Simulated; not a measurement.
Level of theory: DFT PBE, scalar-relativistic, plane waves, PAW. Plane waves to 420 eV, a 12×12×4 mesh through Γ for the 6-atom cell and 0.02 eV Gaussian smearing; no spin polarisation.

Energies over the elements count from the elements' standard structures at the same level (N₂ as a molecule), with no fitted energy shifts.

**Question.** Suggest a trial structure for a hexagonal semiconductor made of Ga and N, with a gap near 1.2 eV, a formation energy near −0.07 eV/atom and about 11 Å³ per atom, in a cell of 6 atoms.

**Answer.** GaN, space group P6_422 (No. 181). Ga is surrounded by 4 N at 2.01 Å; N has 4 Ga at 2.01 Å.

```
Ga N
1.0
     3.16382    0.00000    0.00000
    -1.58191    2.73995    0.00000
     0.00000    0.00000    7.43909
Ga N
3 3
Direct
  0.00000 0.50000 0.33333
  0.50000 0.00000 0.00000
  0.50000 0.50000 0.66667
  0.50000 0.50000 0.16667
  0.00000 0.50000 0.83333
  0.50000 0.00000 0.50000
```

- Volume per atom: 10.75 Å³
- Density: 6.47 g/cm³
- Formation energy: −0.070 eV/atom
- Gap on the 12×12×4 mesh of the 6-atom cell: 1.20 eV

The cell was found from a structure generator's guess, not taken from experiment. Other answers may fit too; this one was computed.

Kohn–Sham gaps at this level usually fall short of measured ones. A structure relaxed within its symmetry needn't be a true minimum.

Wall-clock times with 6 atoms in the input, where recorded: PBE single point, 3.3 s; PBE cell relaxation (2 runs), 36 to 48 s each. They ran on one thread of Arm Neoverse V1. Launch command: `dft run input.yaml --threads 1 --pin off --max-ram 2560MiB --backend cpu --events-out ev --progress --plain --runs-dir out`. This isn't a like-for-like benchmark. The hosts were shared, and the program was a development build.
